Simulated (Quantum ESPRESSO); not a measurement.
A run of Quantum ESPRESSO 7.5 is set up as follows.

The input pw.in:

```
&CONTROL
  calculation = 'scf'
  prefix = 'pwscf'
  outdir = './tmp'
  pseudo_dir = './pseudo'
  tprnfor = .true.
  tstress = .true.
  disk_io = 'nowf'
/
&SYSTEM
  ibrav = 0
  nat = 2
  ntyp = 2
  ecutwfc = 45
  ecutrho = 360
  nbnd = 20
  occupations = 'smearing'
  smearing = 'gaussian'
  degauss = 0.00367493
/
&ELECTRONS
  conv_thr = 8d-08
  electron_maxstep = 120
  mixing_beta = 0.3
  mixing_ndim = 12
/
ATOMIC_SPECIES
Ru   101.0700 ru_lda_v1.2.uspp.F.UPF
N     14.0070 n_lda_v1.2.uspp.F.UPF
CELL_PARAMETERS angstrom
   0.0000000000    2.4474395000    2.4474395000
   2.4474395000    0.0000000000    2.4474395000
   2.4474395000    2.4474395000    0.0000000000
ATOMIC_POSITIONS crystal
Ru     0.0000000000    0.0000000000    0.0000000000
N      0.2500000000    0.2500000000    0.2500000000
K_POINTS automatic
7 7 7 0 0 0
HUBBARD {atomic}
U Ru-4d 8.0
```

Potentials or basis: GBRV 1.5 LDA.

Command:

```bash
$ OMP_NUM_THREADS=1 pw.x -in pw.in > pw.out
```

Task: Predict the band gap on the k mesh.

Result: None (metal or under the smearing width).

Task: What does it give for the pressure?

Result: -47.3 GPa.

Eigenvalues of the final occupation matrices:
```
   site  spin  trace               eigenvalues
Ru 1 4d  each   3.77  0.62 0.62 0.62 0.96 0.96
```

Caveat: the k mesh is coarse; the pressure on the cell as given is tens of GPa; U without spin polarisation on a metal has little footing.

The LDA+U single point behind this (2 atoms in its input) took 4.2 s of wall time on one thread of AMD EPYC 9B45 (Zen 5). The host was shared with other jobs, which can slow a run.
